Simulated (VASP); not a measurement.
# BH₃: screened Coulomb integrals of an active space by constrained RPA

BH₃, molecule in box, 4 atoms in the cell. PBE, constrained RPA for the effective Coulomb interaction; PAW potentials B_GW, H_GW (PBE set).

Target states: HOMO-1 to LUMO; Empty bands asked for: 320; Cutoff of the response function (eV): 180.

## Input

INCAR.step1:
```
ALGO     = Normal         # electronic algorithm
EDIFF    = 1E-7           # SCF threshold, eV
ENCUT    = 420            # plane-wave cutoff, eV
GGA      = PE             # functional
ISMEAR   = -1             # smearing method
LASPH    = T              # aspherical terms in the spheres
LCHARG   = F              # write CHGCAR
LWAVE    = T              # write WAVECAR
NELM     = 150            # most SCF steps
PREC     = Accurate       # precision mode
SIGMA    = 0.02           # smearing width, eV
```

INCAR.step2, as INCAR.step1 but for:
```
- ALGO = Normal
- NELM = 150
+ ALGO = Exact
+ LOPTICS = T
+ NBANDS = 323
+ NELM = 1
```

INCAR.step3:
```
ALGO     = CRPA           # electronic algorithm
ENCUT    = 420            # plane-wave cutoff, eV
ENCUTGW  = 180            # cutoff of the response function
GGA      = PE             # functional
ISMEAR   = -1             # smearing method
LASPH    = T              # aspherical terms in the spheres
LCHARG   = F              # write CHGCAR
LOCALIZED_BASIS= BLOCH        
LWAVE    = F              # write WAVECAR
NBANDS   = 324            # bands
NCRPA_BANDS= 2 3 4        
NTARGET_STATES= 2 3 4        
PREC     = Accurate       # precision mode
PRECFOCK = Fast         
SIGMA    = 0.02           # smearing width, eV
```

KPOINTS:
```
k-points
0
Gamma
  1 1 1
```

POSCAR:
```
BH3
1.0
    7.6500000000      0.0000000000      0.0000000000
    0.0000000000      7.9200000000      0.0000000000
    0.0000000000      0.0000000000      7.2000000000
B H
1 3
Direct
    0.4810457600      0.5250441900      0.5033263800
    0.6076209200      0.5751452100      0.5830347200
    0.4431241800      0.3789962100      0.5100069400
    0.3923790800      0.6210037900      0.4169652800
```

Commands (each step's output is kept before the next begins):
```
cat potpaw_PBE.64/B_GW/POTCAR potpaw_PBE.64/H_GW/POTCAR > POTCAR
cp INCAR.step1 INCAR
mpirun -np 4 vasp_std > vasp.out
cp INCAR.step2 INCAR
mpirun -np 4 vasp_std > vasp.out
cp INCAR.step3 INCAR
mpirun -np 4 vasp_std > vasp.out
```

## Result

- Screened Coulomb integral, mean over all pairs of target states (eV): 9.10
- Bare Coulomb integral, mean over all pairs (eV): 11.06

Target levels:

| Band | Energy (eV) | Occupation |
|---|---|---|
| 2 | -8.16 | 1.00 |
| 3 | -8.16 | 1.00 |
| 4 | -2.70 | 0.00 |

Screened density-density integrals (eV):

| Band | 2 | 3 | 4 |
|---|---|---|---|
| 2 | 10.43 | 8.84 | 8.52 |
| 3 | 8.84 | 10.42 | 8.52 |
| 4 | 8.52 | 8.52 | 9.28 |

Screened exchange integrals (eV):

| Band | 2 | 3 | 4 |
|---|---|---|---|
| 2 | 10.43 | 0.79 | 0.35 |
| 3 | 0.79 | 10.42 | 0.35 |
| 4 | 0.35 | 0.35 | 9.28 |

Bare density-density integrals (eV):

| Band | 2 | 3 | 4 |
|---|---|---|---|
| 2 | 13.02 | 10.57 | 10.28 |
| 3 | 10.57 | 13.01 | 10.27 |
| 4 | 10.28 | 10.27 | 11.28 |

Limits: bands 2 and 3 have equal energies, and equal levels are mixed arbitrarily, so single integrals with them aren't fixed.

VASP 6.6.1 took 345 s on 4 cores (Intel Xeon Platinum 8259CL @ 2.50GHz (Skylake/Cascade Lake)), a shared host.
